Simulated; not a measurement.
System: NiF₂, 6 atoms in the cell.

```
Ni F
1.0
     4.65000    0.00000    0.00000
     0.00000    4.65000    0.00000
     0.00000    0.00000    3.08400
Ni F
2 4
Direct
  0.00000 0.00000 0.00000
  0.50000 0.50000 0.50000
  0.30400 0.30400 0.00000
  0.69600 0.69600 0.00000
  0.80400 0.19600 0.50000
  0.19600 0.80400 0.50000
```

All numbers below come from an electronic-structure code, HSE06, plane waves, PAW datasets (generated hard set).

Cutoff 700 eV; exchange singularity: regularized; k-mesh 4×4×6 Γ-centred; Fermi–Dirac smearing of 0.05 eV; starting moments Ni1 2, Ni2 -2 μB.

Task: How large is the gap on this mesh, is it direct, and where do the band edges lie (fractions of the reciprocal vectors of this cell)?

Result: 6.02 eV, direct at (-0.500, -0.500, 0.000).

Task: List the levels near the gap for spin up at (0.000, 0.000, 0.000), (0.000, 0.000, 0.167), (0.000, 0.000, 0.333), (0.000, 0.250, 0.000), (0.000, 0.250, 0.167), (-0.500, -0.500, 0.000), in eV from the top of the valence band (v1 is the highest filled band, c1 the lowest empty one).

Result: 
| k | v4 | v3 | v2 | v1 | c1 | c2 | c3 |
| --- | --- | --- | --- | --- | --- | --- | --- |
| (0.000, 0.000, 0.000) | -1.21 | -0.20 | -0.04 | 0.00 | 6.44 | 6.55 | 6.70 |
| (0.000, 0.000, 0.167) | -1.11 | -0.22 | -0.15 | -0.12 | 6.49 | 6.52 | 7.35 |
| (0.000, 0.000, 0.333) | -1.19 | -0.35 | -0.28 | -0.19 | 6.37 | 6.41 | 9.39 |
| (0.000, 0.250, 0.000) | -0.98 | -0.28 | -0.15 | -0.10 | 6.51 | 6.69 | 7.26 |
| (0.000, 0.250, 0.167) | -1.01 | -0.36 | -0.20 | -0.16 | 6.44 | 6.59 | 8.05 |
| (-0.500, -0.500, 0.000) | -1.04 | -0.33 | -0.05 | 0.00 | 6.02 | 6.70 | 10.64 |

Task: List the levels near the gap for spin down at (0.000, 0.000, 0.000), (0.000, 0.000, 0.167), (0.000, 0.000, 0.333), (0.000, 0.250, 0.000), (0.000, 0.250, 0.167), (-0.500, -0.500, 0.000), in eV from the top of the valence band (v1 is the highest filled band, c1 the lowest empty one).

Result: 
| k | v4 | v3 | v2 | v1 | c1 | c2 | c3 |
| --- | --- | --- | --- | --- | --- | --- | --- |
| (0.000, 0.000, 0.000) | -1.21 | -0.20 | -0.04 | 0.00 | 6.44 | 6.55 | 6.70 |
| (0.000, 0.000, 0.167) | -1.11 | -0.22 | -0.15 | -0.12 | 6.49 | 6.52 | 7.35 |
| (0.000, 0.000, 0.333) | -1.19 | -0.35 | -0.28 | -0.19 | 6.37 | 6.41 | 9.39 |
| (0.000, 0.250, 0.000) | -0.98 | -0.28 | -0.15 | -0.10 | 6.51 | 6.69 | 7.26 |
| (0.000, 0.250, 0.167) | -1.01 | -0.36 | -0.20 | -0.16 | 6.44 | 6.59 | 8.05 |
| (-0.500, -0.500, 0.000) | -1.04 | -0.33 | -0.05 | 0.00 | 6.02 | 6.70 | 10.64 |

A gap read on the mesh is an upper bound of this method's gap, since the mesh can miss a band edge. With open shells the self-consistent state may not be the lowest one. Potentials made with PBE were used with another functional.
